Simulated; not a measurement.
## Two states of NiPtF$_{6}$

```
CELL_PARAMETERS angstrom
5.32538 0.00000 0.00000
-0.12759 5.21155 0.00000
0.00000 0.00000 19.42942
ATOMIC_POSITIONS crystal
Ni 0.63029 0.34206 0.46092
F 0.84960 0.00227 0.43975
F 0.11361 0.96517 0.55949
F 0.95539 0.53841 0.48919
F 0.44474 0.63078 0.48493
F 0.62695 0.19710 0.56252
F 0.33360 0.12940 0.43748
Pt 0.13956 0.83229 0.45968
```

The numbers come from plane-wave PAW DFT: PBE, with U_eff = 6.1 eV on Ni d (atomic projectors), dipole correction along c, 420 eV, 4×4×1 (shifted by 0.5, 0, 0 steps) k points, fermi-dirac occupations (width 0.1079 eV). Nothing was relaxed.

State A: Ni1 up, F6 up (collinear spin). State B: no moments (no spin polarisation).

Task: Which state is lower, and how do they differ?

Result: State A is lower by 268.1 meV an atom at zero smearing; in free energy at this smearing B lies +261.5 meV an atom from A.

```json
{"state": "A", "free energy (meV/atom)": "0.0", "largest moment in a small sphere (μB)": "1.66", "net moment (μB/cell)": "1.92", "gap on mesh (eV)": "0.08 (under the smearing)", "pressure (GPa)": "0.8", "largest force (eV/Å)": "4.59"}
{"state": "B", "free energy (meV/atom)": "261.5", "largest moment in a small sphere (μB)": "0.00", "net moment (μB/cell)": "0.00", "gap on mesh (eV)": "0.26", "pressure (GPa)": "0.4", "largest force (eV/Å)": "4.75"}
```

Origin: a slab in vacuum, so it need not be a known compound. Caveats: the exchange-correlation potential is rough where the density is thin; another magnetic order, which this cell may not hold, can open a gap; the k mesh is coarse if the cell is a metal; atoms or cell far from equilibrium; stress is the mean over slab and vacuum; the gap is not wide against the smearing.

Of two timed runs behind this (inputs of 8 atoms), the shorter needed 91 s of wall time and the longer 1.9 min, on one thread (processor not recorded). The program was a development build.
